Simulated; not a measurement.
# Polymorphs of ZnCdSe4S2

These are results of DFT PBE, scalar-relativistic, plane waves, PAW, not measurements. Settings: cutoff 420 eV, Γ-centred meshes spaced at most about 0.3 Å⁻¹, and about 0.25 Å⁻¹ or finer for metals (2π included), Gaussian smearing. No spin polarisation.

The zero of energy is the elements' standard structures at the same level; no fitted shifts are applied.

All energies are static (0 K, no zero-point motion). Larger cells and other orderings weren't all tried, so the list isn't exhaustive. For metals, differences of a few meV/atom aren't resolved. Weakly bound directions are ill-defined at this level, which has no dispersion term (Pm, P-4m2 at 30.5 Å³/atom, P-4, P-4m2 at 30.4 Å³/atom, P3m1 and others), and this can change margins and order among such cells. Kohn–Sham gaps at this level usually fall short of measured ones. The reference forms of S and Se are held partly by dispersion forces, which this level lacks.

Invented guesses were relaxed alike, and ends that match in structure were merged. ΔE counts from the first row. Coordination counts S or Se atoms around Cd and Zn (for each partner element, those within 1.25 times its shortest distance or 1.15 times the sum of covalent radii, where it is the nearest in units of that sum or under 1.3; a plus sign parts groups by distance over the sum of covalent radii).

| # | reached from | type and space group | atoms | Å³/atom | coordination | ΔE (meV/atom) | gap on mesh (eV) |
| --- | --- | --- | --- | --- | --- | --- | --- |
| 1 | a cell proposed by chemical analogy | Pm (No. 6) | 8 | 27.4 | Zn 3, Cd 5 | 0 | 0.00 |
| 2 | a cell proposed by chemical analogy | P-4m2 (No. 115) | 8 | 30.5 | Zn 4, Cd 4 | 18 | 0.03 |
| 3 | a cell proposed by chemical analogy | P-4 (No. 81) | 8 | 29.4 | Zn 4, Cd 4 | 38 | 0.57 |
| 4 | a cell proposed by chemical analogy | P-4m2 (No. 115) | 8 | 30.4 | Zn 4, Cd 4 | 39 | 0.00 |
| 5 | a cell proposed by chemical analogy | P3m1 (No. 156) | 8 | 23.5 | Zn 4, Cd 4 | 73 | 0.00 |
| 6 | random cell | Cmmm (No. 65) | 8 | 24.9 | Zn 2+2, Cd 4 | 204 | 0.00 |

The lowest: Space group Pm (No. 6), monoclinic, a = 6.484 Å, b = 3.870 Å, c = 8.757 Å, β = 94.8°. Around Zn lie 3 S at 2.29–2.30 Å; around Cd lie 3 S at 2.56–2.59 Å and 2 Se at 3.00 Å; around Se on its first site lie 1 Se at 2.28 Å and 2 Cd at 3.00 Å; Se on its second site has 1 Se at 2.28 Å and 2 Se at 2.74 Å; S on its first site has 1 Zn at 2.29 Å and 2 Cd at 2.59 Å; 3 more sites not described. Its energy over the elements is −0.14 eV/atom. A negative formation energy is needed for stability but isn't enough: competing phases decide. An observed structure of this formula, if there is one, may be missing.

```
Zn Cd Se S
1.0
     6.48424    0.00000    0.00000
     0.00000    3.86968    0.00000
    -0.73560    0.00000    8.72636
Zn Cd Se S
1 1 4 2
Cartesian
  0.6536 0.0000 4.4328
  4.0851 1.9348 3.9215
  4.2511 0.0000 1.6386
  -0.0657 0.0000 0.9364
  1.5817 1.9348 7.3251
  -0.5896 1.9348 7.7341
  5.0434 0.0000 5.3487
  1.5507 1.9348 3.5683
```

The second: Space group P-4m2 (No. 115), tetragonal, a = 4.446 Å, c = 12.360 Å. Around Zn lie 4 Se at 2.67 Å and 4 Cd at 3.14 Å; around Cd lie 4 Se at 2.67 Å and 4 Zn at 3.14 Å; around Se on its first site lie 2 Cd at 2.67 Å and 2 Zn at 2.67 Å; S is surrounded by 1 S at 1.90 Å; 1 more site not described. Counting S or Se atoms around Cd and Zn, the first has Zn 3, Cd 5 and the second has Zn 4, Cd 4. The first holds Se–Se pairs (shortest 2.21 Å); the second holds Se–Se pairs (shortest 2.17 Å) and S–S pairs (shortest 1.90 Å). Cells relaxed within their symmetry can be saddle points.

```cif
data_structure
_symmetry_space_group_name_H-M 'P-4m2'
_symmetry_Int_Tables_number 115
_cell_length_a 4.4460
_cell_length_b 4.4460
_cell_length_c 12.3605
_cell_angle_alpha 90.000
_cell_angle_beta 90.000
_cell_angle_gamma 90.000
_cell_volume 244.33
loop_
_atom_site_label
_atom_site_type_symbol
_atom_site_symmetry_multiplicity
_atom_site_Wyckoff_symbol
_atom_site_fract_x
_atom_site_fract_y
_atom_site_fract_z
_atom_site_occupancy
Zn1 Zn 1 a 0.00000 0.00000 0.00000 1
Cd1 Cd 1 b 0.50000 0.50000 0.00000 1
Se1 Se 2 g 0.00000 0.50000 0.11939 1
Se2 Se 2 f 0.50000 0.50000 0.58768 1
S1 S 2 e 0.00000 0.00000 0.57666 1
```

Some types were kept out of the candidates beforehand, so the set may lack a known form.
